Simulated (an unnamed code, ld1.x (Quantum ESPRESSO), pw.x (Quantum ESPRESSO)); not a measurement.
From atom to crystal: TM potential for tantalum (Ta)

| Quantity | Value |
| --- | --- |
| Element | tantalum (Ta) |
| Generator | ld1.x (Quantum ESPRESSO) 7.5 |
| Type | norm-conserving Troullier–Martins (Kleinman–Bylander form) |
| Functional | PBE |
| Relativity | scalar-relativistic |
| Frozen core | [Xe] 4f14 |
| Valence charge | 5 |
| Reference configuration | 5d3 6s2 6p0 |
| Partial waves | 6s (bound): rc 2.08 bohr; 5d (bound): rc 2.00 bohr; 6p (bound, empty): rc 3.54 bohr |
| Local potential | the p channel |
| Core correction | Bessel-smoothed model core inside 1.90 bohr |

Atomic tests: cutoffs needed: 30 Ry and 50 Ry (the cutoffs (Ry, on a coarse ladder) from which the occupation-weighted sum of valence levels, in a spherical-Bessel basis at the reference potential, stays within 10 and 1 mRy of its value at 400 Ry); ghost test: no extra level below or beside the all-electron valence levels (s, d, p, f tested) (spherical-Bessel basis up to 400 Ry, 20 bohr box); configuration tests: 1 of 7 tests not solved or not reliable.

Crystal test: fcc Ta in pw.x 7.5, no spin, 13³ k-points, Fermi–Dirac smearing 0.01 Ry, cutoffs 60/240 Ry. The reference is all-electron LAPW (unnamed code) with the same functional, mesh and smearing; V0 and B0 come from Birch–Murnaghan fits to the pressures at five volumes. Errors are pseudo minus all-electron; Δ is the rms difference of the E(V) curves that follow from these fits, minima aligned, over ±6 % about the mean V0. Mesh and smearing are coarse, so the numbers serve the comparison and aren't converged zero-temperature values; the lattice is a test structure that the element need not adopt.

```tsv
V (Å³/atom)	P all-electron (GPa)	P pseudo (GPa)
17.984	9.60	33.98
18.458	4.06	26.09
18.931	-0.85	19.10
19.404	-5.22	12.89
19.878	-9.10	7.38
```

All-electron: a0 = 4.224 Å (V0 = 18.84 Å³/atom), B0 = 188.4 GPa.

Pseudopotential: mean pressure error (GPa): +20.19. The pressure does not cross zero within the volumes sampled, so no fit is given. The largest radius (3.54 bohr) exceeds half the bond length (2.83 bohr), so the spheres overlap, which is one possible source of error among others. This is a poor potential for the solid. Atomic configuration tests: 1 of 7 tests not solved or not reliable.

Question: At the middle volume, how do free energy and pressure move when the wave cutoff is lowered (ecutrho kept at four times it)?

Answer:

| cutoff (Ry) | shift of F (meV/atom) | shift of P (GPa) |
| --- | --- | --- |
| 27 | +84.7 | -3.81 |
| 36 | +10.4 | -0.06 |
| 48 | +5.4 | -0.16 |

The run at the middle volume (84 k-points, 7 iterations) took about 9.5 s on one core of a shared host (Intel(R) Xeon(R) Platinum 8488C, 192 threads, 744 GiB, load 111).
